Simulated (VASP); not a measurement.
MgO, 10 atoms in the cell. The cell holds a slab with vacuum, 10 atoms: a = 3.008 Å, b = 3.008 Å, c = 23.507 Å, α = 90.00°, β = 90.00°, γ = 90.00°. The cell was built by a generator and needn't be a form met in nature.

- Program: VASP 6.6.1
- Task: relaxation of the atoms
- Functional: PBE
- Potentials or basis: VASP PAW PBE potentials, release 64 (Mg, O)
- Cutoff: 520 eV
- k mesh: 14 × 14 × 1
- Occupations: methfessel-paxton, width 0.2 eV
- Spin: no spin polarisation
- Further INCAR settings: ALGO = Normal; EDIFF = 1e-07; IBRION = 2; EDIFFG = -0.01; NSW = 60

Potentials or basis: VASP PAW PBE potentials, release 64 (Mg, O).

Command:

```console
$ cat potpaw_PBE.64/Mg/POTCAR potpaw_PBE.64/O/POTCAR > POTCAR
$ mpirun -np 4 vasp_std > vasp.out
```

Hardware: 4 MPI ranks on Intel(R) Xeon(R) 6975P-C (Granite Rapids) (shared host).

Q: Estimate the wall time of this run.

A: Wall time 3.8 min on 4 MPI ranks on Intel(R) Xeon(R) 6975P-C (Granite Rapids) (shared host), peak memory 0.43 GiB a rank. Counts: scf iterations 121, k points 36, ion steps 12.
